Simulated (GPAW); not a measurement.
# TiAs (P4/mmm) in GPAW: band structure with SCAN

Aim: the band structure of TiAs with SCAN.

Program: GPAW 26.7.0. These are calculated values, not measurements. Logs are shortened: lines on timing, memory, paths and dates and some standing lists are left out, and cuts for length are marked. The log counts tension as positive stress, the text compression.

## (1) Starting point

The structure is tetragonal, space group P4/mmm (No. 123). Conventional cell: a = 3.586 Å, b = 3.586 Å, c = 2.809 Å, α = 90.00°, β = 90.00°, γ = 90.00°. Ti (site symmetry 4/mmm) has 4 As at 2.54 Å and 2 Ti at 2.81 Å as nearest neighbours. As (site symmetry 4/mmm) has 4 Ti at 2.54 Å and 2 As at 2.81 Å as nearest neighbours.

The cell was built by a generator and needn't be a form met in nature.

## (2) Band structure, SCAN

Contents of run.py:

```python
from ase.dft.bandgap import bandgap
from ase.io import read, write
from ase.units import GPa
from gpaw import GPAW, PW

atoms = read('TiAs.xyz')

calc = GPAW(mode=PW(600),
            xc='MGGA_X_SCAN+MGGA_C_SCAN',
            kpts={'size': (6, 6, 8), 'gamma': True},
            occupations={'name': 'fermi-dirac', 'width': 0.05},
            nbands=19,
            convergence={'density': 1e-05, 'energy': 1e-05},
            maxiter=150,
            txt='gpaw.txt')
atoms.calc = calc
energy = atoms.get_potential_energy()
forces = atoms.get_forces()
stress = atoms.get_stress()
calc.write('gs.gpw')
write('result.traj', atoms)
print(f'Energy: {energy:.6f} eV')
print('Forces (eV/A):')
print(forces.round(4))
print('Stress (GPa):', (stress / GPa).round(3))
print('Fermi level:', round(calc.get_fermi_level(), 4), 'eV')
print(f'Gap: {bandgap(calc)[0]:.4f} eV, direct: {bandgap(calc, direct=True)[0]:.4f} eV')

path = atoms.cell.bandpath('GXMGZRAZ,XR,MA', npoints=60, eps=1e-4)
bs_calc = calc.fixed_density(kpts=path, symmetry='off', nbands=29,
                             convergence={'bands': 'CBM+6.0', 'eigenstates': 1e-6}, txt='bands.txt')
bs = bs_calc.band_structure()
bs.write('bs.json')
print(f'Gap on the path: {bandgap(bs_calc)[0]:.4f} eV')
```

Contents of TiAs.xyz:

```xyz
2
Lattice="3.5863300000 0.0000000000 0.0000000000 0.0000000000 3.5863300000 0.0000000000 0.0000000000 0.0000000000 2.8093200000" Properties=species:S:1:pos:R:3 pbc="T T T"
Ti     0.0000000000      0.0000000000      0.0000000000
As     1.7931650000      1.7931650000      0.0000000000
```

Potentials or basis: GPAW PAW data sets (gpaw-data 1.2.1), pw.

The run is started by

```bash
$ OMP_NUM_THREADS=1 python run.py
```

gpaw.txt:

```text
__  _  _
 | _ |_)|_||  |
 |__||  | ||/\| - 26.7.0

Input parameters:
  mode=PW(ecut=600.0),
  convergence={'density': 1e-05, 'energy': 1e-05},
  kpts=MonkhorstPack(size=(6, 6, 8), gamma=True),
  maxiter=150,
  nbands=19,
  occupations=Occupations(name='fermi-dirac', width=0.05),
  xc=XC(name='MGGA_X_SCAN+MGGA_C_SCAN')

Diagonalizing LCAO Hamiltonian
Converting LCAO to pw mode
   .--------.
  /|        |
 * |        |
 | .--------.
 |/    As  /
 Ti-------*

Atoms  # Å, Bohr magnetons
|   | symbol |        x |        y |        z |    initial magnetic moments |
|---|--------|----------|----------|----------|-----------------------------|
| 0 |     Ti | 0.000000 | 0.000000 | 0.000000 | ( 0.0000,  0.0000,  0.0000) |
| 1 |     As | 1.793165 | 1.793165 | 0.000000 | ( 0.0000,  0.0000,  0.0000) |

Unit cell  # Å
| periodic |        x |        y |        z |  lengths |    angles |
|----------|----------|----------|----------|----------|-----------|
|      yes | 3.586330 | 0.000000 | 0.000000 | 3.586330 | 90.000000 |
|      yes | 0.000000 | 3.586330 | 0.000000 | 3.586330 | 90.000000 |
|      yes | 0.000000 | 0.000000 | 2.809320 | 2.809320 | 90.000000 |

Number of symmetries: 16
Symmetry operations  # r_c * U_cc + t_c -> r_c
|    | kind |            matrix            |
|----|------|------------------------------|
|  0 |  E   |  1, 0, 0,  0, 1, 0,  0, 0, 1 |
|  1 |  σ   |  1, 0, 0,  0, 1, 0,  0, 0,-1 |
|  2 |  σ   |  1, 0, 0,  0,-1, 0,  0, 0, 1 |
|  3 |  C2  |  1, 0, 0,  0,-1, 0,  0, 0,-1 |
|  4 |  σ   |  0, 1, 0,  1, 0, 0,  0, 0, 1 |
|  5 |  C2  |  0, 1, 0,  1, 0, 0,  0, 0,-1 |
|  6 |  C4  |  0, 1, 0, -1, 0, 0,  0, 0, 1 |
|  7 |  S4  |  0, 1, 0, -1, 0, 0,  0, 0,-1 |
|  8 |  C4  |  0,-1, 0,  1, 0, 0,  0, 0, 1 |
|  9 |  S4  |  0,-1, 0,  1, 0, 0,  0, 0,-1 |
| 10 |  σ   |  0,-1, 0, -1, 0, 0,  0, 0, 1 |
| 11 |  C2  |  0,-1, 0, -1, 0, 0,  0, 0,-1 |
| 12 |  σ   | -1, 0, 0,  0, 1, 0,  0, 0, 1 |
| 13 |  C2  | -1, 0, 0,  0, 1, 0,  0, 0,-1 |
| 14 |  C2  | -1, 0, 0,  0,-1, 0,  0, 0, 1 |
| 15 |  i   | -1, 0, 0,  0,-1, 0,  0, 0,-1 |

BZ-sampling:
  Number of BZ points: 288
  Number of IBZ points: 50

  Monkhorst-Pack size: [6, 6, 8]
  Monkhorst-Pack shift: [0.08333333333333333, 0.08333333333333333, 0.0625]

K-points  # in reciprocal-cell coordinates
|     |                                coordinates |     weight |
|-----|--------------------------------------------|------------|
|   0 | (  0.00000000,   0.00000000,   0.00000000) | 0.00347222 |
|   1 | (  0.00000000,   0.00000000,   0.12500000) | 0.00694444 |
|   2 | (  0.00000000,   0.00000000,   0.25000000) | 0.00694444 |
|   3 | (  0.00000000,   0.00000000,   0.37500000) | 0.00694444 |
|   4 | (  0.00000000,   0.00000000,   0.50000000) | 0.00347222 |
|   5 | (  0.16666667,   0.00000000,   0.00000000) | 0.01388889 |
|   6 | (  0.16666667,   0.00000000,   0.12500000) | 0.02777778 |
|   7 | (  0.16666667,   0.00000000,   0.25000000) | 0.02777778 |
|   8 | (  0.16666667,   0.00000000,   0.37500000) | 0.02777778 |
|   9 | (  0.16666667,   0.00000000,   0.50000000) | 0.01388889 |
| ... |                                            |            |
|  49 | (  0.50000000,   0.50000000,   0.50000000) | 0.00347222 |

Plane wave coefficients: 1236
Cutoff: 600.0 eV

Spin-components: 1 (collinear spins)
Bands:           19
Projectors:      11
Spin-degeneracy: 2
Datatype:        complex128

Parallelization:
  kpt:    1
  domain: 1
  band:   1

Density:
  Valence electrons: 17.0
  Components: 1
  Grid points: [21 21 16]
  Charge: 0.0  # |e|

Potential:
  Grid points: [21 21 16]

species:
  Ti:
    name:    Titanium
    Z:       22.0
    valence: 12
    core:    10
    charge:  0.0  # [|e|]
    compensation charges:
      type: gauss
      rc: 0.38  # [Å]
      lmax: 2
    cutoffs:
      filter: 2.23  # [Å]
      core: 1.02  # [Å]
    projectors
    | kind |    occ | energy [eV] | rcut [Å] |
    |------|--------|-------------|----------|
    |   3s |  2.000 |     -62.623 |    1.270 |
    |   4s |  2.000 |      -4.466 |    1.270 |
    |   3p |  6.000 |     -38.862 |    1.058 |
    |   4p |  0.000 |      -1.466 |    1.058 |
    |   3d |  2.000 |      -4.258 |    1.058 |
    |    d |        |      22.953 |    1.058 |

    Using partial waves for Ti as LCAO basis

  As:
    name:    Arsenic
    Z:       33.0
    valence: 5
    core:    28
    charge:  0.0  # [|e|]
    compensation charges:
      type: gauss
      rc: 0.33  # [Å]
      lmax: 2
    cutoffs:
      filter: 1.87  # [Å]
      core: 2.96  # [Å]
    projectors
    | kind |    occ | energy [eV] | rcut [Å] |
    |------|--------|-------------|----------|
    |   4s |  2.000 |     -14.487 |    1.058 |
    |   4p |  3.000 |      -5.196 |    1.058 |
    |    s |        |      12.725 |    1.058 |
    |    p |        |      22.016 |    1.058 |
    |    d |        |       0.000 |    1.058 |

    Using partial waves for As as LCAO basis

Reference energy: -84726.987882  # eV

eigensolver:
  PPCG
  Converge bands: occupied
  niter=2

density mixing:
  MSR1-Mixer
  Pratt-step length: 0.05
  Maximum mixing coefficient: 0.75
  Old densities: 10
  SVD Regularization: 0.005
  Good broyden scale: 1.0
  Trust region scale: 1.0
  Backstep threshold: 4.0
  History deletion threshold: 6.0
  Fourier metric: weight=20.0, sigma=0.015

occupation numbers:
  Fermi-Dirac:
    width: 0.0500  # eV

poisson solver:
  ecut: 4800.0  # eV

xc functional:
  name: MGGA_X_SCAN+MGGA_C_SCAN with 2 nearest neighbor stencil

convergence criteria:
- Maximum integral of absolute [dens]ity change: 1e-05 electrons / valence electron
- Maximum [total energy] change in last 3 cyles: 1e-05 eV / valence electron
- Maximum integral of absolute [eigenst]ate change: 4e-08 eV^2 / valence electron
maximum number of iterations: 150

SCF iterations
|iter     | |      energy | eigst |  dens |
|---------|-|-------------|-------|-------|
|iter:   1| |  -38.089735 | +0.14 |       |
|iter:   2| |  -33.760404 | -1.37 | -1.23 |
|iter:   3| |  -33.759963 | -2.06 | -1.28 |
|iter:   4| |  -33.778382 | -2.43 | -1.53 |
|iter:   5| |  -33.799339 | -2.40 | -1.70 |
|iter:   6| |  -33.799787 | -3.42 | -2.15 |
|iter:   7| |  -33.800433 | -3.53 | -2.46 |
|iter:   8| |  -33.800452 | -4.13 | -2.91 |
|iter:   9| |  -33.800433c| -4.41 | -3.07 |
|iter:  10| |  -33.800421c| -5.44 | -3.52 |
|iter:  11| |  -33.800436c| -5.85 | -3.98 |
|iter:  12| |  -33.800434c| -7.47c| -4.69 |
|iter:  13| |  -33.800437c| -7.70c| -4.90 |
|iter:  14| |  -33.800436c| -7.61c| -5.62c|

Converged in 14 steps
Energy contributions relative to reference atoms: (reference = -84726.987882)

Energy contributions:
  Kinetic:          23.391749
  Coulomb:         -20.968567
  Zero:             -0.152737
  External:          0.000000
  Xc:              -36.062683
  Entropy:          -0.016395
  Spinorbit:         0.000000
  ----------------------------
  Free energy:     -33.808634
  Extrapolated:    -33.800436

dipole moment: (-11.390709, -11.390709, -18.230083)  # |e|*Ang

Fermi level: 8.610
Eigenvalues  # (at kpt = [0.000, 0.000, 0.000])
| band index |      eig [eV] | occ [0-2] |
|------------|---------------|-----------|
|          0 |       -51.157 |     2.000 |
|          1 |       -26.366 |     2.000 |
|          2 |       -26.366 |     2.000 |
|          3 |       -25.956 |     2.000 |
|          4 |        -5.412 |     2.000 |
|          5 |         6.660 |     2.000 |
[... 9 lines left out ...]
|         15 |        19.390 |     0.000 |
|         16 |        22.092 |     0.000 |
|        ... |               |           |
|         18 |        25.465 |     0.000 |

No gap
No difference between direct/indirect transitions

Forces  # eV/Ang
|        x |        y |       z |
|----------|----------|---------|
| -0.00000 |  0.00000 | 0.00000 |  # Ti   0
| -0.00000 | -0.00000 | 0.00000 |  # As   1

Stress tensor  # eV/Ang^3
|         x |         y |         z |
|-----------|-----------|-----------|
| -0.016413 |  0.000000 |  0.000000 |
|  0.000000 | -0.016413 |  0.000000 |
|  0.000000 |  0.000000 | -0.011629 |

# Writing to gs.gpw (mode='')
```

It took 1.9 min on 1 thread of Arm Neoverse V1, shared host; peak memory 0.33 GiB.

Results:

| Item | Value |
| --- | --- |
| Free energy | -33.8086 eV |
| Pressure | 2.4 GPa |
| Band gap along the path | none (metal or under the smearing width) |

Levels at the corners of the path, in eV from the Fermi level:
```csv
point,band 5,band 6,band 7,band 8,band 9,band 10,band 11,band 12,band 13,band 14
Γ,-14.02,-1.95,-1.74,-1.61,-1.61,0.24,2.35,2.35,3.68,4.52
X,-12.79,-6.89,-3.67,-1.60,1.43,1.49,2.41,4.46,5.49,6.41
M,-12.58,-5.10,-5.10,-1.75,1.75,2.02,2.02,2.09,2.18,5.64
Γ,-14.02,-1.95,-1.74,-1.61,-1.61,0.24,2.35,2.35,3.68,4.52
Z,-11.11,-6.24,-0.60,-0.08,-0.08,0.66,0.74,0.74,3.24,5.87
R,-9.81,-5.94,-4.43,-2.37,0.26,0.76,1.40,1.79,4.54,6.58
A,-9.86,-4.42,-2.33,-2.33,-1.70,-1.70,1.97,2.11,3.01,4.65
Z,-11.11,-6.24,-0.60,-0.08,-0.08,0.66,0.74,0.74,3.24,5.87
X,-12.79,-6.89,-3.67,-1.60,1.43,1.49,2.41,4.46,5.49,6.41
R,-9.81,-5.94,-4.43,-2.37,0.26,0.76,1.40,1.79,4.54,6.58
M,-12.58,-5.10,-5.10,-1.75,1.75,2.02,2.02,2.09,2.18,5.64
A,-9.86,-4.42,-2.33,-2.33,-1.70,-1.70,1.97,2.11,3.01,4.65
```

Caveat: the PAW data sets were made with another functional, which shifts forces and pressure a little.
